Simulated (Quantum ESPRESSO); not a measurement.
## CuO in Quantum ESPRESSO: the effect of functional

CuO:

```xyz
2
Lattice="2.8363 0.0000 0.0000 -1.4182 2.4563 0.0000 0.0000 0.0000 2.7681" Properties=species:S:1:pos:R:3 pbc="T T T"
Cu    0.0000    0.0000    0.0000
O     1.4182    0.8188    1.3841
```

Measurements of this composition are mostly on another form, of space group No. 15.

Alike in all runs:

| Property | Result |
| --- | --- |
| Program | Quantum ESPRESSO 7.5 |
| Task | phonons |
| Cutoff | 762 eV |
| Density cutoff | 6095 eV |
| k mesh | 8 × 8 × 7 |
| Occupations | cold, width 0.2 eV |
| Spin | no spin polarisation |

Each run relaxes the cell or the atoms first.

| functional | potentials or basis | relaxed volume (Å³/atom) | highest phonon frequency (cm⁻¹) |
| --- | --- | --- | --- |
| LDA | GBRV 1.5 LDA | 8.91 | 334 |
| PBE | GBRV 1.5 PBE | 9.71 | 282 |
| PBEsol | GBRV 1.5 PBEsol | 9.23 | 315 |
| AM05 | GBRV 1.5 PBE | ? | ? |
| BLYP | GBRV 1.5 PBE | 10.17 | 244 |
| RPBE | GBRV 1.5 PBE | 10.02 | 261 |
| vdW-DF-cx | GBRV 1.5 PBE | 9.30 | 322 |

Question: What does the run with functional AM05 give?

Answer: Relaxed volume 9.25 Å³/atom; highest phonon frequency 310 cm⁻¹.

Caveats: the mesh is thin for the phonons of a metal; some modes are imaginary; an odd number of electrons without spin polarisation forces a metal; a magnetic or distorted state may lie lower; the run has no spin polarisation; the potentials were made for another functional, which shifts forces and pressure (some runs).

Wall time of the runs: LDA phonon run, 4.5 min; PBEsol phonon run, 4.9 min; PBE phonon run, 5 min; AM05 phonon run, 5 min; RPBE phonon run, 6.7 min; BLYP phonon run, 6.9 min; vdW-DF-cx phonon run, 9.7 min. They ran on one thread of Arm Neoverse V1. Each time covers all that its run computed. The hosts were shared, so the times are rough.
